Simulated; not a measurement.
Al started at a second open point in cubic perovskite KTaO3, 41 atoms, charge +2

Method: DFT, PBEsol, PAW, plane waves.

Command:

```sh
dft run in.yaml --threads 8 --pin off --max-ram 118750MiB --runs-dir r --events-out ev --progress --plain --backend cuda --devices 0,
```

The input less its lattice and atoms (starting moments on atoms near the defect: 1 μB in all):

```yaml
crystal:
  symmetry: { detect: false }
kpoints:
  mp_grid: { grid: [1, 1, 1], shift: [0.25, 0.25, 0.25] }
hamiltonian:
  xc: pbesol
total_charge: 2
magnetization:
  spin_polarized: true
scf:
  occupations: { method: fermi_dirac, width: 0.01 }
relax:
  f_tol: 0.03
  max_steps: 80
  escape_saddle: false
  adjacent_minimum: "off"
output:
  forces: true
  eigenvalues: true
  populations: true
  charged_corrections: { epsilon: 200 }
```

Start:

```
K Ta O Al
1.0
     7.97088    0.00000    0.00000
     0.00000    7.97088    0.00000
     0.00000    0.00000    7.97088
K Ta O Al
8 8 24 1
Cartesian
  0.0047 7.9431 7.9491
  7.9435 7.9408 3.9772
  0.0063 3.9826 0.0055
  0.0113 3.9802 4.0070
  4.0228 7.9443 0.0115
  4.0072 7.9683 3.9887
  3.9662 4.0037 0.0081
  3.9880 4.0203 3.9564
  1.9808 1.9955 1.9902
  2.0099 2.0029 5.9932
  1.9727 5.9833 1.9998
  1.9570 5.9577 5.9512
  5.9859 1.9885 2.0108
  5.9806 1.9820 5.9985
  5.9623 5.9756 1.9681
  5.9654 5.9677 5.9607
  1.9766 1.9829 0.0471
  2.0424 1.9905 4.0085
  1.9654 5.9738 7.9603
  1.9893 5.9613 3.9786
  5.9783 2.0278 7.9580
  5.9933 2.0194 3.9411
  5.9548 5.9836 0.0163
  5.9782 5.9896 3.9691
  0.0000 1.9757 2.0172
  0.0109 1.9793 5.9791
  7.9503 5.9956 1.9681
  7.9579 5.9896 5.9869
  3.9968 2.0013 2.0171
  3.9954 2.0150 5.9597
  3.9724 5.9729 2.0102
  3.9840 5.9761 5.9922
  2.0115 7.9652 1.9933
  1.9838 0.0096 5.9227
  1.9996 3.9744 1.9775
  1.9735 3.9857 6.0092
  5.9631 0.0114 1.9750
  5.9479 7.9687 6.0336
  5.9688 3.9631 1.9815
  5.9722 4.0119 5.9951
  3.9696 5.9520 4.0318
```

Steps:

| step | energy less the first (eV) | largest force component (eV/Å) |
| --- | --- | --- |
| start | 0.000 | 8.571 |
| 1 | -4.272 | 3.984 |
| 2 | -5.913 | 1.052 |
| 3 | -6.024 | 0.428 |
| 4 | -6.048 | 0.131 |
| 5 | -6.051 | 0.109 |
| 6 | -6.052 | 0.076 |
| 7 | -6.053 | 0.087 |
| 8 | -6.055 | 0.030 |
| 9 | -6.055 | 0.031 |
| 10 | -6.055 | 0.007 |

A structure on the way, about -5.91 eV from the start:

```xyz
41
Lattice="7.9709 0.0000 0.0000 0.0000 7.9709 0.0000 0.0000 0.0000 7.9709" Properties=species:S:1:pos:R:3 pbc="T T T"
K     7.9611    0.0949    0.0004
K     7.9573    0.0078    3.9847
K     0.0033    3.8839    0.0035
K     0.0050    3.9702    3.9902
K     3.9867    0.0154    7.9694
K     3.9973    0.3573    3.9826
K     3.9757    3.9671    7.9670
K     3.9862    3.6302    3.9632
Ta    1.9777    1.9964    1.9661
Ta    1.9836    1.9864    5.9745
Ta    1.9103    5.9869    1.9178
Ta    1.9068    5.9752    6.0520
Ta    5.9902    1.9925    2.0045
Ta    5.9909    1.9802    6.0203
Ta    6.0361    5.9769    1.9190
Ta    6.0445    5.9622    6.0528
O     1.9965    1.9793    0.0027
O     2.0112    2.0020    3.9881
O     1.9806    5.9853    0.0040
O     2.1895    5.9580    3.9908
O     5.9796    2.0081    7.9641
O     5.9750    1.9995    3.9797
O     5.9607    5.9795    0.0068
O     5.7658    5.9881    3.9910
O     0.0056    1.9827    2.0049
O     7.9692    1.9886    5.9712
O     7.9642    5.9840    1.9914
O     7.9636    5.9920    5.9821
O     3.9904    1.9952    2.0021
O     3.9856    2.0070    5.9706
O     3.9808    5.9686    2.2125
O     3.9776    5.9746    5.7795
O     2.0051    7.9499    2.0077
O     2.0015    7.9568    5.9586
O     1.9950    3.9998    1.9912
O     1.9881    4.0023    5.9831
O     5.9624    7.9596    1.9907
O     5.9589    7.9589    5.9884
O     5.9717    4.0003    1.9987
O     5.9760    4.0099    5.9753
Al    3.9753    5.9574    4.0019
```

End:

```
K Ta O Al
1.0
     7.97088    0.00000    0.00000
     0.00000    7.97088    0.00000
     0.00000    0.00000    7.97088
K Ta O Al
8 8 24 1
Direct
  0.99940 0.00481 0.00001
  0.99942 0.00364 0.50020
  0.99976 0.49484 0.00040
  0.99972 0.49605 0.50022
  0.49958 0.00363 0.00004
  0.50013 0.05614 0.50067
  0.49958 0.49607 0.00036
  0.49900 0.44380 0.49971
  0.24681 0.24990 0.24727
  0.24673 0.24952 0.75283
  0.24062 0.75010 0.24125
  0.24199 0.74955 0.75781
  0.75236 0.24996 0.24743
  0.75228 0.24960 0.75297
  0.75719 0.74995 0.24263
  0.75857 0.74942 0.75920
  0.24795 0.25018 0.00041
  0.24687 0.24953 0.50047
  0.25216 0.74945 0.00039
  0.27482 0.75050 0.50030
  0.75129 0.24982 0.00008
  0.75234 0.25041 0.50006
  0.74703 0.75052 0.00008
  0.72439 0.74963 0.50017
  0.99978 0.25009 0.24857
  0.99946 0.24984 0.75193
  0.99975 0.74944 0.25277
  0.99947 0.75058 0.74766
  0.49980 0.24955 0.24750
  0.49944 0.25042 0.75297
  0.49965 0.75035 0.27548
  0.49957 0.74966 0.72499
  0.24926 0.99836 0.24987
  0.24996 0.99840 0.75082
  0.24988 0.50156 0.25060
  0.24910 0.50161 0.74997
  0.75011 0.99835 0.25052
  0.74935 0.99841 0.74996
  0.74932 0.50157 0.24971
  0.75004 0.50162 0.75064
  0.49961 0.75004 0.50023
```

Self-consistency was reached.

Time: 15 s of wall time on one NVIDIA GB300 with 8 processor threads, on a host shared with other runs; peak host memory 1.9 GiB.

How much energy did the relaxation gain, and which atom moved most?

6.05 eV in 10 steps, from a start with small random displacements (neighbours that lie too close to an added atom are first pushed off) (the gain also holds any tilting of the ideal host); atom 8 (K) moved 0.48 Å, the median atom 0.05 Å (drift of the whole cell removed).

The moment started at 1 μB and ended at 1.0 μB; no other spin state is shown. The one k point has no symmetry partners, which can distort the end along one axis.
